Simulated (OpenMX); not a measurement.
ZrB:

```xyz
2
Lattice="3.3063 0.0000 0.0000 0.0000 3.3548 0.0000 0.0000 0.0000 2.9433" Properties=species:S:1:pos:R:3 pbc="T T T"
Zr    0.0000    1.6774    0.4210
B     1.6531    0.0000    2.2619
```

The cell was built by a generator and needn't be a form met in nature.

Base run:

* Program: OpenMX 3.8.5
* Functional: PBE
* Dispersion: D4
* Potentials or basis: OpenMX 2013 PBE set, Zr7.0-s3p2d2, B7.0-s2p2d1, grid cutoff 400 Ry
* k mesh: 7 × 7 × 7
* Occupations: fermi-dirac, width 0.05 eV
* Spin: no spin polarisation

Its results: band gap on the k mesh none (metal or under the smearing width); pressure -17.4 GPa; largest force 0.161 eV/Å.

**Question.** After a change of settings the same cell gave: band gap on the k mesh none (metal or under the smearing width); pressure -18.2 GPa; largest force 0.159 eV/Å. Which change was it?
A. dispersion from D4 to D3
B. dispersion from D4 to D3(BJ)
C. dispersion from D4 to none

**Answer.** B.

Caveats: the basis of atomic orbitals isn't converged, which shifts pressures, moduli and gaps; pairwise dispersion overbinds metals, which lowers pressure and volume.

Wall times with 2 atoms in the input: PBE single point, 54 s; PBE+D3(BJ) single point, 54 s; PBE+D4 single point, 56 s; PBE+D3 single point, 56 s. They ran on one thread of AMD EPYC 9R45 (Zen 5). Each time covers all that its run computed. The hosts were shared, so the times are rough.
